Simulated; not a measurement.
**LaN: settings compared**

Input:

```yaml
crystal:
  lattice:
    - [0.0, 2.538523, 2.538523]
    - [2.538523, 0.0, 2.538523]
    - [2.538523, 2.538523, 0.0]
  atoms:
    - { symbol: La, position: [0.0, 0.0, 0.0] }
    - { symbol: "N", position: [0.5, 0.5, 0.5] }
  symmetry: { tolerance: 0.0003 }
kpoints:
  mp_grid: { grid: [6, 6, 6], shift: [0, 0, 0] }
magnetization:
  spin_polarized: false
scf:
  occupations: { method: gaussian, width: 0.0367 }
hamiltonian:
  pseudopotentials: { kind: paw }
  xc: pbe
basis:
  ecutwfc: 420
output:
  forces: true
  stress: true
  eigenvalues: true
```

Run with:

```bash
dft run input.yaml --threads 1 --pin off --max-ram 2560MiB --backend cpu --events-out ev --progress --plain --runs-dir out
```

Origin of the cell: a known structure type with other elements, at an estimated volume, so it need not be a known compound.

Output of this run (shortened):

```
SCF iter   1: F=—  HF=-6636.369981 eV  Δρ=8.22e-4  dr2=1.57e-4
SCF iter   2: F=—  HF=-6636.369797 eV  Δρ=4.14e-4  dr2=2.22e-5
SCF iter   3: F=—  HF=-6636.369841 eV  Δρ=1.08e-4  dr2=1.64e-6
SCF iter   4: F=—  HF=-6636.369844 eV  Δρ=3.03e-5  dr2=1.05e-7
SCF iter   5: F=-6636.369844 eV  HF=-6636.369844 eV  Δρ=5.12e-6  dr2=4.86e-9
SCF iter   6: F=-6636.369844 eV  HF=-6636.369844 eV  Δρ=3.18e-7  dr2=2.15e-11
SCF 1 converged in 6 iterations: F = -6636.369844 eV  dr2 = 2.15e-11
SCF converged after 6 iterations
Free energy (F): -6636.369844 eV
Harris-Foulkes:  -6636.369844 eV  (|F-HF|=7.28e-12)
Internal energy: -6636.368370 eV  (E = F + TS)
E sigma→0 (E₀):  -6636.369107 eV
Entropy (-TS):   -0.001474 eV (-0.737 meV/atom)
Fermi energy:    13.756115 eV
--- Per-component energies (eV) ---
  E_band       = 37.063370
  E_kinetic    = 328.110637
  E_local      = -359.794654  (includes V_loc(G=0)·N_el)
  E_nonlocal   = 142.352937
  E_hartree    = 118.574777
  E_xc         = -202.380497
  E_vxc        = -227.830429  (∫ρ·V_xc dr)
  E_paw        = -5543.971457  (= ΣΔE_a)
  E_vpaw       = -82.924769  (= ΣTr[D̂ρ^β])
  E_aug_tail   = 0.000093  (compensation charges beyond the density's cutoff)
  E_ewald      = -1119.260206
  E_smearing   = -0.001474  (= −TS)
  Σ components = -6636.369844   (vs F -6636.369844, Δ=0.00e0)
--- Forces (eV/Å), atoms counted from 1 ---
  atom   1  La    -0.000000     0.000000    -0.000000
  atom   2  N      0.000000    -0.000000     0.000000
  max |Σ_I F_I| component: 0.0 eV/Å
--- Stress (GPa, compression-positive) ---
       20.360534      -0.000000      -0.000000
       -0.000000      20.360534       0.000000
       -0.000000      -0.000000      20.360534
  P = ⅓ Tr σ = 20.3605 GPa (203.605 kbar)
```

The same input was run again with these changes:

1. `basis.ecutwfc` 420 → "33.1 Ry"
2. `accuracy` default → medium; `hamiltonian.xc` pbe → revpbe
3. `crystal.symmetry` { tolerance: 0.0003 } → { detect: false }; `accuracy` default → medium; `basis.ecutwfc` 420 → "350 eV"
4. `crystal.lattice` scaled; `scf.max_iter` default → 80

```json
{"run": "base", "end": "converged", "SCF iterations": "6", "P (GPa)": "20.36", "max force component (eV/Å)": "0.000", "moment (μB)": "–", "ΔE(σ→0) (meV/atom)": "0"}
{"run": "1", "end": "converged", "SCF iterations": "6", "P (GPa)": "20.36", "max force component (eV/Å)": "0.000", "moment (μB)": "–", "ΔE(σ→0) (meV/atom)": "-1.73"}
{"run": "2", "end": "converged", "SCF iterations": "6", "P (GPa)": "22.72", "max force component (eV/Å)": "0.000", "moment (μB)": "–", "ΔE(σ→0) (meV/atom)": "–"}
{"run": "3", "end": "converged", "SCF iterations": "6", "P (GPa)": "20.31", "max force component (eV/Å)": "0.000", "moment (μB)": "–", "ΔE(σ→0) (meV/atom)": "28.34"}
{"run": "4", "end": "converged", "SCF iterations": "19", "P (GPa)": "-3.60", "max force component (eV/Å)": "0.000", "moment (μB)": "–", "ΔE(σ→0) (meV/atom)": "–"}
```

Energies are compared only where functional, datasets, charge and starting cell are the same.

Not properties of the system: run 3 (too coarse or loose: `basis.ecutwfc` = "350 eV"), run 4 (a lattice typed in bohr).

Caveats of the base run: no spin, though holes on the anions or broken bonds may carry moments; no spin-orbit coupling, though heavy elements are present; the k mesh is coarse if the cell is a metal.

Run 2: forces of this functional can be a tenth off on datasets made under PBE.
Run 3: the cutoff lies below the datasets' advice.

The base run took 0.7 s on 1 thread of Arm Neoverse V1, with other jobs on the host, peak memory 0.27 GiB, from the program's own first density.
